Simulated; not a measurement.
Migration: Li started in the widest void in zincblende AlAs, 65 atoms, charge +1

These are results of DFT, PBEsol, PAW, plane waves, not measurements.

Command:

```sh
dft run in.yaml --threads 8 --pin off --max-ram 118750MiB --runs-dir r --events-out ev --progress --plain --backend cuda --devices 0, --max-vram 170GiB
```

The input less its lattice and atoms:

```yaml
crystal:
  symmetry: { detect: false }
kpoints:
  mp_grid: { grid: [1, 1, 1], shift: [0.25, 0.25, 0.25] }
hamiltonian:
  xc: pbesol
total_charge: 1
scf:
  occupations: { method: fermi_dirac, width: 0.01 }
neb:
  images: 5
  f_tol: 0.06
  max_iterations: 90
  relax_end_points: true
```

First end, relaxed:

```xyz
65
Lattice="11.3482 0.0000 0.0000 0.0000 11.3482 0.0000 0.0000 0.0000 11.3482" Properties=species:S:1:pos:R:3 pbc="T T T"
Al   11.3452   11.3469   11.3469
Al   11.3289   11.3310    5.6586
Al   11.3274    5.6575   11.3295
Al    0.0079    5.6780    5.6771
Al    5.6562   11.3314   11.3300
Al    5.6762    0.0099    5.6777
Al    5.6755    5.6786    0.0094
Al    5.7679    5.7699    5.7694
Al    2.8311    2.8335    0.0080
Al    2.7516    2.7543    5.7575
Al    2.8451    8.5286   11.3299
Al    2.8319    8.5024    5.6770
Al    8.5255    2.8474   11.3308
Al    8.5012    2.8346    5.6770
Al    8.5085    8.5114    0.0007
Al    8.5295    8.5327    5.6607
Al    2.8306    0.0080    2.8325
Al    2.8465   11.3321    8.5270
Al    2.7485    5.7620    2.7500
Al    2.8327    5.6778    8.5020
Al    8.5251   11.3317    2.8472
Al    8.5098    0.0016    8.5110
Al    8.4994    5.6776    2.8345
Al    8.5312    5.6608    8.5316
Al    0.0064    2.8332    2.8327
Al   11.3306    2.8469    8.5267
Al   11.3275    8.5280    2.8477
Al   11.3478    8.5116    8.5107
Al    5.7561    2.7535    2.7526
Al    5.6763    2.8354    8.5021
Al    5.6743    8.5025    2.8341
Al    5.6591    8.5329    8.5316
As    1.4146    1.4172    1.4161
As    1.3655    1.3665    7.1415
As    1.3601    7.1459    1.3623
As    1.4170    7.0953    7.0953
As    7.1406    1.3667    1.3659
As    7.0940    1.4195    7.0954
As    7.0931    7.0959    1.4194
As    7.1562    7.1577    7.1581
As    4.2538    4.2574    1.4489
As    4.2564    4.2590    7.0626
As    4.2537    9.9301    1.4287
As    4.2548    9.9312    7.0827
As    9.9270    4.2563    1.4298
As    9.9300    4.2567    7.0835
As    9.9276    9.9310    1.4158
As    9.9313    9.9332    7.0983
As    4.2540    1.4496    4.2554
As    4.2543    1.4311    9.9292
As    4.2557    7.0630    4.2582
As    4.2549    7.0844    9.9308
As    9.9279    1.4296    4.2555
As    9.9290    1.4169    9.9303
As    9.9285    7.0835    4.2570
As    9.9309    7.0995    9.9329
As    1.4473    4.2571    4.2551
As    1.4279    4.2564    9.9291
As    1.4271    9.9294    4.2553
As    1.4143    9.9318    9.9292
As    7.0605    4.2582    4.2583
As    7.0821    4.2579    9.9316
As    7.0812    9.9313    4.2563
As    7.0966    9.9338    9.9329
Li    4.2579    4.2598    4.2576
```

The last end differs by the jump below and was relaxed too.

Atom 65 (Li) jumps. The converged band:

```
image  path length (Å)  energy (eV)  x of the mover (Å)  y (Å)  z (Å)
    0             0.00        0.000               4.258  4.260  4.258
    1             0.40        0.091               4.465  4.468  4.053
    2             0.81        0.286               4.693  4.695  3.825
    3             1.21        0.388               4.922  4.925  3.595
    4             1.67        0.239               5.183  5.185  3.334
    5             2.13       -0.087               5.442  5.445  3.075
    6             2.59       -0.259               5.677  5.680  2.847
```

Highest image (3):

```
Al As Li
1.0
    11.34820    0.00000    0.00000
     0.00000   11.34820    0.00000
     0.00000    0.00000   11.34820
Al As Li
32 32 1
Direct
  0.99930 0.99952 0.99928
  0.00107 0.00130 0.49970
  0.99796 0.49890 0.99836
  0.99935 0.50001 0.49999
  0.49868 0.99818 0.99835
  0.49979 0.99958 0.49999
  0.49964 0.49987 0.99987
  0.50708 0.50730 0.51369
  0.24605 0.24628 0.99875
  0.25168 0.25191 0.49815
  0.25053 0.75255 0.99737
  0.24639 0.75102 0.50352
  0.75232 0.25076 0.99737
  0.75080 0.24662 0.50352
  0.74891 0.74913 0.00111
  0.75276 0.75300 0.49926
  0.24962 0.99935 0.24987
  0.25000 0.00118 0.74857
  0.23695 0.50640 0.24339
  0.24980 0.50000 0.75057
  0.75143 0.99831 0.25074
  0.75026 0.99977 0.75044
  0.75030 0.50002 0.25020
  0.75163 0.49919 0.75221
  0.99913 0.24985 0.24987
  0.00095 0.25023 0.74857
  0.99808 0.75166 0.25075
  0.99954 0.75048 0.75044
  0.50617 0.23717 0.24339
  0.49977 0.25003 0.75057
  0.49979 0.75052 0.25021
  0.49895 0.75186 0.75222
  0.12335 0.12358 0.12599
  0.12702 0.12724 0.62289
  0.11970 0.63083 0.11907
  0.12358 0.62401 0.62644
  0.63060 0.11993 0.11907
  0.62378 0.12380 0.62644
  0.62368 0.62390 0.12646
  0.63164 0.63187 0.63096
  0.37233 0.37255 0.12292
  0.37620 0.37643 0.62534
  0.37479 0.87488 0.12527
  0.37498 0.87491 0.62503
  0.87465 0.37502 0.12527
  0.87469 0.37521 0.62502
  0.87454 0.87476 0.12452
  0.87674 0.87697 0.62527
  0.37586 0.12472 0.37377
  0.37475 0.12508 0.87506
  0.37269 0.62695 0.37719
  0.37485 0.62480 0.87533
  0.87471 0.12523 0.37525
  0.87655 0.12529 0.87336
  0.87486 0.62499 0.37525
  0.87466 0.62586 0.87573
  0.12450 0.37609 0.37377
  0.12485 0.37498 0.87506
  0.12500 0.87493 0.37525
  0.12507 0.87677 0.87337
  0.62672 0.37291 0.37718
  0.62457 0.37508 0.87532
  0.62477 0.87509 0.37525
  0.62564 0.87489 0.87573
  0.43376 0.43398 0.31676
```

What are the barriers forward and back?

0.388 eV forward and 0.647 eV back, at the single k point (¼, ¼, ¼) without its symmetry partners and without charge corrections. The two differ because the ends are different sites or relaxed into different distortions; from the lower end the barrier is the larger one. The one k point singles out an axis, so the ends can be distorted along it and jumps that symmetry makes equal can differ. The highest image climbed; that it is a first-order saddle isn't proved.

Time: 25 s of wall time on one NVIDIA GB200 with 8 processor threads, on a host shared with other runs; peak host memory 2.9 GiB.

The two ends are chemically different interstitial sites: Li starts inside a tetrahedron of Al and finishes inside one of As, where it is 0.259 eV lower in energy. This order fits simple electrostatics. Li⁺ has given up its valence electron and binds mainly through charge and polarisation, so it favours the more negative, more polarisable As neighbours over the electropositive Al.

Between the sites the ion squeezes through a puckered six-membered ring of three Al and three As atoms. The highest image lies close to this ring, whose atoms are pushed outwards, so the barrier probably reflects short-range repulsion and the strain of opening the bottleneck.

Because interstitial migration through the lattice alternates between the two kinds of site, escape from the As cage, at 0.647 eV, is the limiting step, while the 0.388 eV forward barrier describes only departure from the metastable Al cage. The path doesn't address trapping of Li⁺ by acceptors or Al vacancies, which could make diffusion in real crystals slower.
